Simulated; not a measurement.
Pressure against volume: MnSe

```
CELL_PARAMETERS angstrom
0.00000 2.68966 2.68966
2.68966 0.00000 2.68966
2.68966 2.68966 0.00000
ATOMIC_POSITIONS crystal
Mn 0.00000 0.00000 0.00000
Se 0.50000 0.50000 0.50000
```

The structure comes from a relaxation in the same program, started in the rocksalt type, and has space group Fm-3m. Whether it is a known phase or the ground state wasn't checked.

Other magnetic orders may lie lower; this is the state that the run reached.

Methods: DFT, PBE, all-electron LAPW, scalar-relativistic; DFT, PBE, PAW with the program's default frozen-core files, scalar-relativistic.

For LAPW: a Γ-centred 15×15×15 k mesh, Fermi–Dirac smearing of 0.05 eV, basis error target 0.25 meV/atom, spin-polarised from start moments Mn1 4 μB. PAW takes a cutoff of 420 eV at this cell. The runs share mesh, smearing and spin set-up. Plane-wave (PAW) pressures include the program's estimate of the Pulay term.

The cell above is scaled evenly, with fractional coordinates and shape held.

```csv
V/V(cell),V (Å³/atom),"P, LAPW (GPa)","P, PAW (GPa)","moment, LAPW (μB)","free energy over the lowest listed, PAW (meV/atom)"
0.9405,18.300,3.81,3.79,4.45,12.8
0.9800,19.069,1.13,1.12,4.55,1.3
1.0000,19.458,0.02,0.01,4.60,0.0
1.0200,19.847,-0.92,-0.93,4.66,1.2
1.0600,20.625,?,?,?,?
```

Fill in the row V/V(cell) = 1.0600.

P, LAPW (GPa) = -2.52, P, PAW (GPa) = -2.53, moment, LAPW (μB) = 4.76, free energy over the lowest listed, PAW (meV/atom) = 9.6.

What do Birch–Murnaghan fits to the pressures give?

LAPW: V0 = 19.47 Å³/atom, B0 = 51 GPa, B0′ = 5.7; PAW: V0 = 19.46 Å³/atom, B0 = 52 GPa, B0′ = 5.7.

PAW's V0 lies -0.03 % from the all-electron value and its B0 0.2 %. Symmetry fixes shape and coordinates here, so this is the relaxed modulus.

Cost: 10 timed runs behind this (inputs of 2 atoms) took 7.8 to 47 s of wall time each (median 28 s), on one thread (processor not recorded). The program was a development build.
